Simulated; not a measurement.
# RhO2 (Fm-3m): settings compared

One crystal, RhO2, is run at these levels: LDA, PBE, PBEsol, RPBE; tasks: relaxation of cell and atoms.

All numbers are computed with an electronic-structure code; they aren't measurements. Logs are shortened: lines on timing, memory, paths and dates and some standing lists are left out, and cuts for length are marked.

### Step 1. Starting point

Symmetry: Fm-3m, No. 225, cubic system. The conventional cell has a = 4.794 Å, b = 4.794 Å, c = 4.794 Å, α = 90.00°, β = 90.00°, γ = 90.00°. Rh (site symmetry m-3m) has 8 O at 2.08 Å as nearest neighbours. O (site symmetry -43m) is surrounded by 4 Rh at 2.08 Å.

The cell comes from a database or a generator and needn't be the stable form of this composition.

### Step 2. Relaxation of cell and atoms, LDA

input.yaml reads:

```yaml
crystal:
  lattice:
    - [0.0, 2.39676113, 2.39676113]
    - [2.39676113, 0.0, 2.39676113]
    - [2.39676113, 2.39676113, 0.0]
  atoms:
    - { symbol: Rh, position: [0.0, 0.0, 0.0] }
    - { symbol: O, position: [0.25, 0.25, 0.25] }
    - { symbol: O, position: [0.75, 0.75, 0.75] }
hamiltonian:
  xc: lda
  pseudopotentials: { kind: paw }
kpoints:
  mp_grid: { grid: [10, 10, 10] }
scf:
  occupations: { method: fermi_dirac, width: 0.05 }
output:
  forces: true
  stress: true
  eigenvalues: true
relax:
  f_tol: 0.01
  max_steps: 40
  cell: { stress_tol: 0.05 }
```

Potentials or basis: built-in PAW.

The run is started by

```console
dft run input.yaml --threads 2 --pin off --max-ram 5632MiB --backend cpu --events-out ev --progress --plain --runs-dir out
```

The log of the run:

```text
Warning: RAYON_NUM_THREADS=2 ignored (pool sized by the plan → 2); use --threads N
Engine: dft, x86_64-unknown-linux-gnu
Pseudopotentials: kind: paw
Pseudopotential: Rh, paw, valence charge 17, recommended cutoff 420 eV (normal), Rh.paw
Pseudopotential: O, paw, valence charge 6, recommended cutoff 420 eV (normal), O.paw
Functional definition: SPW92
  exchange = slater_x
  correlation = pw_c
Crystal: 3 atoms, lattice volume = 27.536 Å³
Basis set: ecut = 420 eV, 537 PW (Γ)
Bands: 19, of which v1, the nominal top of the filled ones, is band 15 counted from 1 (14 counted from 0)
Symmetry: 48 space group operations
Space group: Fm-3m (ITA 225), of the structure as read, at distance tolerance 3.0e-5 Å
k-points: 47 of 1000
Non-local potential: Rh, projectors of the file, l = 0: 3, l = 1: 2, l = 2: 2, l = 3: 1
Non-local potential: O, projectors of the file, l = 0: 2, l = 1: 2, l = 2: 1
PAW form: soft (Blöchl's): semilocal exchange-correlation on the pseudo side does not see the compensation charge
PAW frozen core: Rh, regenerated for the run's functional, and the local potential with it (the file was generated under x = pbe(κ = 0.804, μ = 0.2195149727645171), c = pbe(β = 0.06672455060314922))
PAW frozen core: O, regenerated for the run's functional, and the local potential with it (the file was generated under x = pbe(κ = 0.804, μ = 0.2195149727645171), c = pbe(β = 0.06672455060314922))
PAW one-centre angular grid: Rh, 590 points (default); XC on 64 Gauss nodes
PAW one-centre angular grid: O, 110 points (default); XC on 64 Gauss nodes
Initial density: superposition of atomic densities (neutral atoms: chi_scale 0, normalization atom), corrected by the library's trained network
Initial wavefunctions: pseudopotential atomic-orbital guess
Functional: x = slater, c = lda
SCF iter   1: F=—  HF=-7385.986948 eV  |F-HF|=—  |Δ(HF+E_count)|=         —  Δρ=2.17e-2  dr2=1.03e-1  ethr=1.77e-3  ⟨swp⟩=6.1  Hψ=4107  notcnv=0
preconditioner: auto → LDOS  [metal: Δε(μ)=0.023 eV  Ē_g=12.760 eV  σ=0.050 eV  W_gap=0.11  n_scr=14 (ndim 8)  ℏωp=32.4 eV  f_vac=0.031  D(μ)=1.06/eV (n_scr^D=14)  β→1.0]
SCF iter   2: F=—  HF=-7385.973153 eV  |F-HF|=—  |Δ(HF+E_count)|=   1.38e-2  Δρ=1.02e-2  dr2=1.64e-2  ethr=3.54e-4  ⟨swp⟩=2.2  Hψ=1850  notcnv=0  defer=6
SCF iter   3: F=—  HF=-7385.967751 eV  |F-HF|=—  |Δ(HF+E_count)|=   5.40e-3  Δρ=1.60e-3  dr2=3.99e-4  ethr=5.64e-5  ⟨swp⟩=2.0  Hψ=1575  notcnv=0  defer=6
SCF iter   4: F=—  HF=-7385.967634 eV  |F-HF|=—  |Δ(HF+E_count)|=   1.17e-4  Δρ=2.47e-4  dr2=1.34e-5  ethr=1.38e-6  ⟨swp⟩=2.1  Hψ=1332  notcnv=0  defer=6
SCF iter   5: F=—  HF=-7385.967626 eV  |F-HF|=—  |Δ(HF+E_count)|=   8.15e-6  Δρ=2.33e-5  dr2=4.13e-8  ethr=4.62e-8  ⟨swp⟩=1.4  Hψ=1073  notcnv=0  defer=6
SCF iter   6: F=-7385.967626 eV  HF=-7385.967626 eV  |F-HF|=1.41e-10  |Δ(HF+E_count)|=   1.66e-8  Δρ=1.42e-6  dr2=2.63e-10  ethr=1.42e-10  ⟨swp⟩=2.7  Hψ=3179  notcnv=0
SCF 1 converged in 6 iterations: F = -7385.967626 eV  dr2 = 2.63e-10
relax step   1: F+E_penalty+E_count = -7385.96762562 eV  Δ(F+E_penalty+E_count) = +0.000e0 eV  max|allowed force component| = 1.079e-17 eV/Å  Δτ_max = 0.0000 Å  P = +2.347 GPa  Ω = 27.536 Å³  (6 SCF iters, dr2 threshold 1.00e-7 eV, accepted)
Crystal: 3 atoms, lattice volume = 27.705 Å³
Initial density: handed on by an earlier stage of this run
Initial wavefunctions: those handed on with the density
iter 1 solved again at ethr=2.81e-6 eV; its pass at ethr=3.10e-3 eV (dr2=8.14e-4 eV) is discarded
SCF iter   1: F=—  HF=-7385.967882 eV  |F-HF|=—  |Δ(HF+E_count)|=         —  Δρ=1.86e-3  dr2=8.13e-4  ethr=2.81e-6  ⟨swp⟩=1.3  Hψ=4244  notcnv=0
preconditioner: auto → LDOS  [metal: Δε(μ)=0.009 eV  Ē_g=12.732 eV  σ=0.050 eV  W_gap=0.04  n_scr=14 (ndim 8)  ℏωp=32.3 eV  f_vac=0.040  D(μ)=1.10/eV (n_scr^D=14)  β→1.0]
SCF iter   2: F=—  HF=-7385.967770 eV  |F-HF|=—  |Δ(HF+E_count)|=   1.12e-4  Δρ=8.92e-4  dr2=1.39e-4  ethr=2.80e-6  ⟨swp⟩=2.0  Hψ=1316  notcnv=0
[... 17 lines left out ...]
SCF iter   3: F=—  HF=-7385.969164 eV  |F-HF|=—  |Δ(HF+E_count)|=   2.91e-8  Δρ=3.23e-6  dr2=1.18e-9  ethr=5.23e-10  ⟨swp⟩=2.5  Hψ=1314  notcnv=0
SCF iter   4: F=—  HF=-7385.969164 eV  |F-HF|=—  |Δ(HF+E_count)|=  2.69e-10  Δρ=9.06e-7  dr2=1.22e-10  ethr=4.06e-12  ⟨swp⟩=2.0  Hψ=1405  notcnv=0
SCF iter   5: F=-7385.969164 eV  HF=-7385.969164 eV  |F-HF|=3.64e-12  |Δ(HF+E_count)|=  4.73e-11  Δρ=1.20e-7  dr2=1.98e-12  ethr=1.00e-12  ⟨swp⟩=6.0  Hψ=4015  notcnv=0
SCF 4 converged in 5 iterations: F = -7385.969164 eV  dr2 = 1.98e-12
relax step   4: F+E_penalty+E_count = -7385.96916374 eV  Δ(F+E_penalty+E_count) = -1.619e-3 eV  max|allowed force component| = 4.857e-17 eV/Å  Δτ_max = 0.0000 Å  P = +0.093 GPa  Ω = 27.734 Å³  stress off target by 9.31e-2 GPa  SCF on the basis re-selected at this cell (its energy is not comparable with the rows above)  (5 SCF iters)
basis re-selected at this cell: Δ(F+E_penalty+E_count) = -1.619e-3 eV, ΔP = +0.089 GPa vs the last step (what re-selecting the basis moved, of the pressure what is left beyond the Pulay correction that the steps carried, after the strain that the cell walked since its last selection, with what the two solves' SCF thresholds leave and, on support functions, any second-order correction that the steps lacked; it is no measure of the basis error at this ecutwfc). This SCF's stress stands 9.31e-2 GPa from its target on what of the cell is left free (relax.cell.stress_tol is 5.00e-2 GPa) and its largest allowed force component is 4.86e-17 eV/Å (relax.f_tol is 1.00e-2 eV/Å): not within both, so this SCF does not close the relaxation
Crystal: 3 atoms, lattice volume = 27.741 Å³
iter 1 solved again at ethr=6.17e-9 eV; its pass at ethr=3.10e-3 eV (dr2=1.79e-6 eV) is discarded
SCF iter   1: F=—  HF=-7385.969105 eV  |F-HF|=—  |Δ(HF+E_count)|=         —  Δρ=8.68e-5  dr2=1.77e-6  ethr=6.17e-9  ⟨swp⟩=1.8  Hψ=4492  notcnv=0
preconditioner: auto → LDOS  [metal: Δε(μ)=0.012 eV  Ē_g=12.722 eV  σ=0.050 eV  W_gap=0.06  n_scr=14 (ndim 8)  ℏωp=32.3 eV  f_vac=0.040  D(μ)=1.10/eV (n_scr^D=14)  β→1.0]
SCF iter   2: F=—  HF=-7385.969105 eV  |F-HF|=—  |Δ(HF+E_count)|=   2.49e-7  Δρ=4.16e-5  dr2=3.02e-7  ethr=6.11e-9  ⟨swp⟩=2.0  Hψ=1312  notcnv=0
SCF iter   3: F=-7385.969105 eV  HF=-7385.969105 eV  |F-HF|=2.78e-9  |Δ(HF+E_count)|=   7.92e-8  Δρ=4.86e-6  dr2=3.57e-9  ethr=7.47e-11  ⟨swp⟩=3.0  Hψ=3703  notcnv=0
SCF 5 converged in 3 iterations: F = -7385.969105 eV  dr2 = 3.57e-9
relax step   5: F+E_penalty+E_count = -7385.96910470 eV  Δ(F+E_penalty+E_count) = +5.904e-5 eV  max|allowed force component| = 4.703e-17 eV/Å  Δτ_max = 0.0000 Å  P = +0.002 GPa  Ω = 27.741 Å³  energy of the carried Pulay correction = -6.140e-5 eV  (3 SCF iters, dr2 threshold 2.16e-8 eV, accepted)
iter 1 solved again at ethr=6.25e-8 eV; its pass at ethr=3.10e-3 eV (dr2=1.81e-5 eV) is discarded
SCF iter   1: F=—  HF=-7385.969126 eV  |F-HF|=—  |Δ(HF+E_count)|=         —  Δρ=5.51e-6  dr2=5.00e-9  ethr=6.25e-8  ⟨swp⟩=3.1  Hψ=6436  notcnv=0
SCF iter   2: F=—  HF=-7385.969127 eV  |F-HF|=—  |Δ(HF+E_count)|=   9.62e-7  Δρ=4.32e-6  dr2=2.91e-9  ethr=1.73e-11  ⟨swp⟩=3.1  Hψ=1871  notcnv=0
SCF iter   3: F=—  HF=-7385.969127 eV  |F-HF|=—  |Δ(HF+E_count)|=   1.00e-9  Δρ=5.00e-7  dr2=3.37e-11  ethr=1.00e-11  ⟨swp⟩=2.0  Hψ=1347  notcnv=0
SCF iter   4: F=-7385.969127 eV  HF=-7385.969127 eV  |F-HF|=1.82e-12  |Δ(HF+E_count)|=  9.09e-13  Δρ=1.13e-7  dr2=3.06e-12  ethr=1.00e-12  ⟨swp⟩=5.8  Hψ=3929  notcnv=0
SCF 6 converged in 4 iterations: F = -7385.969127 eV  dr2 = 3.06e-12
relax step   6: F+E_penalty+E_count = -7385.96912718 eV  Δ(F+E_penalty+E_count) = -2.248e-5 eV  max|allowed force component| = 4.240e-17 eV/Å  Δτ_max = 0.0000 Å  P = +0.004 GPa  Ω = 27.741 Å³  stress off target by 3.96e-3 GPa  SCF on the basis re-selected at this cell (its energy is not comparable with the rows above)  (4 SCF iters)
basis re-selected at this cell: Δ(F+E_penalty+E_count) = -2.248e-5 eV, ΔP = +0.002 GPa vs the last step (what re-selecting the basis moved, of the pressure what is left beyond the Pulay correction that the steps carried, after the strain that the cell walked since its last selection, with what the two solves' SCF thresholds leave and, on support functions, any second-order correction that the steps lacked; it is no measure of the basis error at this ecutwfc). This SCF's stress stands 3.96e-3 GPa from its target on what of the cell is left free (relax.cell.stress_tol is 5.00e-2 GPa) and its largest allowed force component is 4.24e-17 eV/Å (relax.f_tol is 1.00e-2 eV/Å): within both
SCF converged after 4 iterations
Free energy (F): -7385.969127 eV
Harris-Foulkes:  -7385.969127 eV  (|F-HF|=1.82e-12)
Internal energy: -7385.959781 eV  (E = F + TS)
E sigma→0 (E₀):  -7385.964454 eV
Entropy (-TS):   -0.009346 eV (-3.115 meV/atom)
Fermi energy:    15.359423 eV
--- Per-component energies (eV) ---
  E_band       = -154.993715
  E_kinetic    = 918.247402
  E_local      = -2388.175939  (includes V_loc(G=0)·N_el)
  E_nonlocal   = 459.456796
  E_hartree    = 831.415916
  E_xc         = -364.372554
  E_vxc        = -462.968876  (∫ρ·V_xc dr)
  E_paw        = -3755.727292  (= ΣΔE_a)
  E_vpaw       = -344.390568  (= ΣTr[D̂ρ^β])
  E_aug_tail   = 0.005706  (compensation charges beyond the density's cutoff)
  E_ewald      = -3087.626142
  E_core_change = 0.816325  (= ΣΔE_core)
  E_smearing   = -0.009346  (= −TS)
  E_closure    = -0.000000  (closes the sum)
  Σ components = -7385.969127   (vs F -7385.969127, Δ=0.00e0)
--- Forces (eV/Å), atoms counted from 1 ---
  atom   1  Rh    -0.00000000     0.00000000     0.00000000
  atom   2  O     -0.00000000    -0.00000000    -0.00000000
  atom   3  O      0.00000000     0.00000000     0.00000000
  max |Σ_I F_I| component: 1.39e-17 eV/Å
--- Stress (GPa, compression-positive) ---
        0.003963       0.000000       0.000000
        0.000000       0.003963       0.000000
       -0.000000       0.000000       0.003963
  P = ⅓ Tr σ = 0.0040 GPa (0.040 kbar)
--- Band table (eV; the first three rows and the last of 47) ---
  k-point 0: bands = ["-64.3849", "-32.2856", "-32.2856", "-32.2856", "-5.8889", "-1.8115", "6.7343", "6.7343", "6.7343", "12.4933", "12.4933", "12.7489", "12.7489", "12.7489", "17.8854", "17.8854", "17.8854", "20.9910", "27.6154"]
  k-point 1: bands = ["-64.3844", "-32.2935", "-32.2867", "-32.2867", "-5.7732", "-1.9793", "6.8304", "6.8304", "7.0635", "11.9162", "11.9162", "12.4310", "13.2611", "13.2611", "17.5356", "17.7739", "17.7739", "21.3824", "27.3639"]
  k-point 2: bands = ["-64.3831", "-32.3144", "-32.2898", "-32.2898", "-5.4514", "-2.3896", "7.0884", "7.0884", "7.9181", "11.3368", "11.3368", "11.6790", "13.6009", "13.6009", "16.6225", "17.5532", "17.5532", "22.3828", "26.8731"]
  k-point 46: bands = ["-64.3780", "-32.3506", "-32.3337", "-32.3149", "-3.7965", "-3.6836", "6.8156", "7.7134", "9.5205", "9.9292", "10.3523", "13.2879", "13.4074", "13.9985", "14.9232", "15.5842", "16.8694", "25.8559", "27.6602"]
--- Relaxed structure (4 steps of the walk, 4 accepted, 2 SCFs on fresh bases) ---
  F+E_penalty+E_count = -7385.96912718 eV   max|allowed force component| = 4.240e-17 eV/Å   (the final SCF, on the basis selected at the relaxed cell)
  cell:  # Å, volume = 27.7415 Å³
    - [-7.38829059953871e-34, 2.4027022954467814, 2.4027022954467814]
    - [2.4027022954467814, -5.7959845355786295e-34, 2.4027022954467814]
    - [2.4027022954467814, 2.4027022954467814, -6.815060093997852e-34]
  atoms:
    - { symbol: Rh, position: [8.656354532521364e-35, -2.8964957450680857e-35, -2.0542275663396798e-35] }
    - { symbol: O, position: [0.25, 0.25, 0.25] }
    - { symbol: O, position: [0.75, 0.75, 0.75] }
```

It took 2.1 s on 2 threads of AMD EPYC 9R45 (Zen 5), shared host; peak memory 0.37 GiB.

What came out:

```yaml
Free_energy: -7385.9691 eV
Relaxed_volume: 9.25 Å³/atom
Relaxed_cell: a = 3.398 Å, b = 3.398 Å, c = 3.398 Å, α = 60.00°, β = 60.00°, γ = 60.00°
Space_group_after_relaxing_to_0.05_Å: Fm-3m (No. 225)
Energy_gained_by_relaxing: 0.5 meV/atom
Ionic_steps: 6
Pressure_after_relaxing: 0.0 GPa
Band_gap_on_the_k_mesh: none (metal or under the smearing width)
```

Step by step:
| step | energy change (eV) | largest force (eV/Å) | volume (Å³) |
| --- | --- | --- | --- |
| 1 | 0.0000 | 0.0000 | 27.54 |
| 2 | -0.0001 | 0.0000 | 27.71 |
| 3 | 0.0001 | 0.0000 | 27.73 |
| 4 | -0.0015 | 0.0000 | 27.73 |
| 5 | -0.0015 | 0.0000 | 27.74 |
| 6 | -0.0015 | 0.0000 | 27.74 |

Final structure:
```
Rh O
1.0
     0.00000    2.40270    2.40270
     2.40270    0.00000    2.40270
     2.40270    2.40270    0.00000
Rh O
1 2
Direct
  0.00000 0.00000 0.00000
  0.25000 0.25000 0.25000
  0.75000 0.75000 0.75000
```

Caveat: the plane-wave basis is chosen anew once the cell has moved, so the energies of steps on either side of that aren't comparable; the pressure holds a Pulay correction of +1.2 GPa for the finite cutoff; an odd number of electrons without spin polarisation forces a metal; a magnetic or distorted state may lie lower; the PAW data sets come from PBE, with cores solved anew for the run's functional, which leaves a small shift of forces and pressure.

(Part 1 of 2 ends here.)
